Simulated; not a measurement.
## MnAgO$_{2}$ in the program, settings compared

Run with:

```bash
dft run input.yaml --threads 1 --pin off --max-ram 2560MiB --backend cpu --events-out ev --progress --plain --runs-dir out
```

Input:

```yaml
crystal:
  lattice:
    - [5.81709653, 0.0, 0.0]
    - [0.0, 2.7829476, 0.0]
    - [-1.87294088, 0.0, 5.72822974]
  atoms:
    - { symbol: O, position: [0.2969, 0.504, 0.3561] }
    - { symbol: O, position: [0.7031, 0.004, 0.1439] }
    - { symbol: O, position: [0.7031, 0.496, 0.6439] }
    - { symbol: O, position: [0.2969, 0.996, 0.8561] }
    - { symbol: Mn, position: [0.5, 0.0, 0.5] }
    - { symbol: Mn, position: [0.5, 0.5, 0.0] }
    - { symbol: Ag, position: [0.0, 0.0, 0.0] }
    - { symbol: Ag, position: [0.0, 0.5, 0.5] }
  symmetry: { tolerance: 0.0003 }
kpoints:
  mp_grid: { grid: [3, 6, 3], shift: [0, 0, 0] }
magnetization:
  spin_polarized: false
scf:
  occupations: { method: fermi_dirac }
hamiltonian:
  pseudopotentials: { kind: paw }
  xc: r2scan
basis:
  ecutwfc: 500
output:
  forces: true
  stress: true
  eigenvalues: true
```

Origin of the cell: a known structure type with other elements, at an estimated volume, so it need not be a known compound.

The smearing width isn't typed, so it takes its default of 0.1 eV.

Output of this run (shortened):

```
Pseudopotentials: kind: paw
Pseudopotential: O, paw, valence charge 6, recommended cutoff 500 eV (meta_gga), O.paw
Pseudopotential: Mn, paw, valence charge 15, recommended cutoff 500 eV (meta_gga), Mn.paw
Pseudopotential: Ag, paw, valence charge 19, recommended cutoff 500 eV (meta_gga), Ag.paw
Functional definition: r2SCAN
  exchange = r2scan_x(k0 = k0, k1 = k1, a1 = a1)
  correlation = r2scan_c
Crystal: 8 atoms, lattice volume = 92.732 Å³
Basis set: ecut = 500 eV, 2341 PW (Γ), exchange–correlation on 180×96×180 points (64 copies of the dense FFT grid, shifted against one another)
Bands: 56, of which v1, the nominal top of the filled ones, is band 46 counted from 1 (45 counted from 0)
Symmetry: 4 space group operations
[… 11 lines left out …]
Initial density: superposition of atomic densities (neutral atoms: chi_scale 0, normalization atom), corrected by the library's trained network
Functional: x = r2scan, c = r2scan; τ floored in thin density (d = 2e-4 eV/Å³)
SCF iter   1: F=—  HF=-25284.147204 eV  Δρ=2.62e-2  dr2=6.50e-1  dr2_τ=3.07e-1  defer=5
SCF iter   2: F=—  HF=-25284.315810 eV  Δρ=2.57e-2  dr2=4.79e-1  dr2_τ=2.41e-2  defer=20
SCF iter   3: F=—  HF=-25284.272013 eV  Δρ=7.92e-3  dr2=2.90e-2  dr2_τ=1.83e-3  defer=20
SCF iter   4: F=—  HF=-25284.276719 eV  Δρ=6.10e-3  dr2=1.24e-2  dr2_τ=1.11e-3  defer=20
SCF iter   5: F=—  HF=-25284.280549 eV  Δρ=2.57e-3  dr2=2.85e-3  dr2_τ=1.29e-4  defer=20
[… 3 lines left out …]
SCF iter   9: F=—  HF=-25284.281923 eV  Δρ=2.04e-4  dr2=1.77e-5  dr2_τ=6.36e-7  defer=20
SCF iter  10: F=—  HF=-25284.281925 eV  Δρ=5.18e-5  dr2=1.70e-6  dr2_τ=6.12e-8  defer=20
SCF iter  11: F=—  HF=-25284.281925 eV  Δρ=4.32e-5  dr2=1.61e-6  dr2_τ=3.25e-8  defer=20
SCF iter  12: F=—  HF=-25284.281925 eV  Δρ=2.68e-5  dr2=2.87e-7  dr2_τ=1.13e-8  defer=20
SCF iter  13: F=-25284.281925 eV  HF=-25284.281925 eV  Δρ=9.90e-6  dr2=2.46e-8  dr2_τ=2.27e-9
SCF 1 converged in 13 iterations: F = -25284.281925 eV  dr2 = 2.46e-8
SCF converged after 13 iterations
Free energy (F): -25284.281925 eV
Harris-Foulkes:  -25284.281925 eV  (|F-HF|=7.95e-9)
Internal energy: -25283.914185 eV  (E = F + TS)
E sigma→0 (E₀):  -25284.098055 eV
Entropy (-TS):   -0.367740 eV (-45.968 meV/atom)
Fermi energy:    13.250426 eV
--- Per-component energies (eV) ---
  E_band       = -1144.299067
  E_kinetic    = 2368.908872
  E_local      = -10038.931200  (includes V_loc(G=0)·N_el)
  E_nonlocal   = 843.603592
  E_hartree    = 4243.653637
  E_xc         = -865.377699
  E_vxc        = -1263.567652  (∫ρ·V_xc dr)
  E_paw        = -11102.855248  (= ΣΔE_a)
  E_vpaw       = -1627.205594  (= ΣTr[D̂ρ^β])
  E_aug_tail   = 0.004145  (compensation charges beyond the density's cutoff)
  E_vtau       = 85.588296  (kinetic-family band-sum trace: ∫τ·v_τ [+ j·A + Jᵃ·Aᵃ] dr)
  E_ewald      = -10731.207812
  E_core_change = -1.712471  (= ΣΔE_core)
  E_smearing   = -0.367740  (= −TS)
  Σ components = -25284.281925   (vs F -25284.281925, Δ=0.00e0)
--- Forces (eV/Å), atoms counted from 1 ---
  atom   1  O      0.505834    -0.077073     0.107016
[… 2 lines left out …]
  atom   4  O      0.505834     0.077073     0.107016
  atom   5  Mn     0.000000     0.000000     0.000000
  atom   6  Mn     0.000000     0.000000    -0.000000
  atom   7  Ag    -0.000000     0.000000    -0.000000
  atom   8  Ag     0.000000     0.000000     0.000000
  max |Σ_I F_I| component: 1.39e-17 eV/Å
--- Stress (GPa, compression-positive) ---
        4.655960       0.000000       0.993441
        0.000000      -2.669611       0.000000
        0.993457       0.000000       1.105851
  P = ⅓ Tr σ = 1.0307 GPa (10.307 kbar)
```

The same input was run again with these changes:

1. `scf.mixing.algorithm` default → anderson; `scf.mixing.beta` default → 0.3; `scf.mixing.ndim` default → 8; `kpoints.mp_grid.shift` [0, 0, 0] → [0.5, 0.5, 0.5]; `basis.ecutwfc` 500 → "700 eV"
2. `scf.occupations.width` default → 0.005
3. `scf.mixing.algorithm` default → msr1; `scf.mixing.beta` default → 0.2; `kpoints.mp_grid.grid` [3, 6, 3] → [2, 5, 2]; `hamiltonian.hubbard` default → { sites: [{ species: Mn, l: d, u_eff: 4.0 }], double_counting: fll }

| run | end | SCF iterations | P (GPa) | max force component (eV/Å) | moment (μB) | ΔE(σ→0) (meV/atom) |
| --- | --- | --- | --- | --- | --- | --- |
| base | converged | 13 | 1.03 | 0.506 | – | 0 |
| 1 | converged | 15 | 1.13 | 0.495 | – | 0.26 |
| 2 | converged | 13 | 0.63 | 0.531 | – | -0.91 |
| 3 | converged | 29 | 10.16 | 0.891 | – | – |

Energies are compared only where functional, datasets, charge and starting cell are the same.

Not properties of the system: run 3 (too coarse or loose: `kpoints.mp_grid.grid` = [2, 5, 2]).

Caveats of the base run: no spin polarisation, so a magnetic state may lie lower; the k mesh is coarse if the cell is a metal.

The base run took 12 s on 1 thread of Intel(R) Xeon(R) 6975P-C (Granite Rapids), on a shared host, peak memory 0.75 GiB, from the program's own first density.
